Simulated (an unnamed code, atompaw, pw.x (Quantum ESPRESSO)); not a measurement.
# pw.x on bcc Co: one setting changed

Potential: PAW, atompaw 4.2.0.5, LDA (PW92); core [Ne], reference 3s2 3p6 3d7 4s1.75 4p0.25; waves: 3s (bound): rc 1.30 bohr; 4s (bound): rc 1.40 bohr; 3p (bound): rc 1.15 bohr; 4p (bound): rc 1.75 bohr; 3d (bound): rc 1.80 bohr; 3d channel at 0.95 Ry: rc 1.80 bohr; local part: troulliermartins scheme with l = 3 at 1 Ry, radius 1.65 bohr; core correction: smooth core density matched at 1.05 bohr; augmentation: besselshape compensation charge, radius 1.70 bohr; PAW radius 1.80 bohr; waves and projectors: custom rrkj gramschmidtortho.

The reference run (k-mesh 17³, cutoffs 135/900 Ry, Fermi–Dirac 0.01 Ry, mixing_beta 0.4, conv_thr 1e-9, no spin) gives -1.54 GPa at 9.854 Å³/atom, where all-electron LAPW gives -0.30 GPa. This run, with its own iteration cap, changes k-mesh points per axis to 1, a wrong or extreme entry chosen on purpose.

```
&control
  calculation='scf', prefix='x', pseudo_dir='./', outdir='./tmp', tstress=.true., disk_io='none'
/
&system
  ibrav=0, nat=1, ntyp=1, ecutwfc=135, ecutrho=900, nbnd=17,
  occupations='smearing', smearing='fd', degauss=0.01
/
&electrons
  conv_thr=1e-09, mixing_beta=0.4, electron_maxstep=70
/
ATOMIC_SPECIES
Co 1.0 Co.UPF
CELL_PARAMETERS angstrom
  -1.35057132 1.35057132 1.35057132
  1.35057132 -1.35057132 1.35057132
  1.35057132 1.35057132 -1.35057132
ATOMIC_POSITIONS crystal
Co 0.0000 0.0000 0.0000
K_POINTS automatic
1 1 1 0 0 0
```

```bash
pw.x < Co.scf.in > Co.scf.out
```

Problem. How does the run end?

Solution. It converges in 15 iterations; the free energy moves by -8.18 eV/atom and the pressure by -2.75 GPa. The result is not a property of the crystal.

```
Message from routine setup:
     using ibrav=0 with symmetry is DISCOURAGED, use correct ibrav instead
     lattice parameter (alat)  =       4.4206  a.u.
     unit-cell volume          =      66.4981 (a.u.)^3
     number of electrons       =        17.00
     number of Kohn-Sham states=           17
     kinetic-energy cutoff     =     135.0000  Ry
     charge density cutoff     =     900.0000  Ry
     scf convergence threshold =      1.0E-09
     Exchange-correlation= SLA PW NOGX NOGC
     number of k points=     1  Fermi-Dirac smearing, width (Ry)=  0.0100
     iteration #  1     ecut=   135.00 Ry     beta= 0.40
     total energy              =    -372.52426629 Ry
     estimated scf accuracy    <       0.11803578 Ry
     iteration #  2     ecut=   135.00 Ry     beta= 0.40
     total energy              =    -372.59419555 Ry
     estimated scf accuracy    <       0.03782590 Ry
     iteration #  3     ecut=   135.00 Ry     beta= 0.40
     total energy              =    -372.59277854 Ry
     estimated scf accuracy    <       0.02203861 Ry
     iteration #  4     ecut=   135.00 Ry     beta= 0.40
     total energy              =    -372.59330037 Ry
     estimated scf accuracy    <       0.00113657 Ry
     iteration #  5     ecut=   135.00 Ry     beta= 0.40
     total energy              =    -372.59377889 Ry
     estimated scf accuracy    <       0.00020211 Ry
     iteration #  6     ecut=   135.00 Ry     beta= 0.40
     total energy              =    -372.59370968 Ry
     estimated scf accuracy    <       0.00010542 Ry
     [... 3 iterations left out ...]
     iteration # 10     ecut=   135.00 Ry     beta= 0.40
     total energy              =    -372.59376036 Ry
     estimated scf accuracy    <       0.00000056 Ry
     iteration # 11     ecut=   135.00 Ry     beta= 0.40
     total energy              =    -372.59376037 Ry
     estimated scf accuracy    <       0.00000001 Ry
     iteration # 12     ecut=   135.00 Ry     beta= 0.40
     total energy              =    -372.59376037 Ry
     estimated scf accuracy    <          7.4E-09 Ry
     iteration # 13     ecut=   135.00 Ry     beta= 0.40
     total energy              =    -372.59376037 Ry
     estimated scf accuracy    <          6.0E-09 Ry
     iteration # 14     ecut=   135.00 Ry     beta= 0.40
     total energy              =    -372.59376037 Ry
     estimated scf accuracy    <          1.2E-09 Ry
     iteration # 15     ecut=   135.00 Ry     beta= 0.40
     the Fermi energy is    19.3216 ev
!    total energy              =    -372.59376037 Ry
     estimated scf accuracy    <          2.6E-10 Ry
     smearing contrib. (-TS)   =      -0.02278552 Ry
     The total energy is F=E-TS. E is the sum of the following terms:
     one-electron contribution =    -131.19905208 Ry
     hartree contribution      =      77.47965570 Ry
     xc contribution           =     -29.11158120 Ry
     ewald contribution        =    -206.04466431 Ry
     one-center paw contrib.   =     -83.69533295 Ry
     convergence has been achieved in  15 iterations
          total   stress  (Ry/bohr**3)                   (kbar)     P=      -42.90
     Message from routine punch:
     Nothing written, as per user request (disk_io='none')
```

The run took about 6 s on one core of a shared host (Intel(R) Xeon(R) 6975P-C, 192 threads, 378 GiB, load 47).

The version of Quantum ESPRESSO was 7.5.
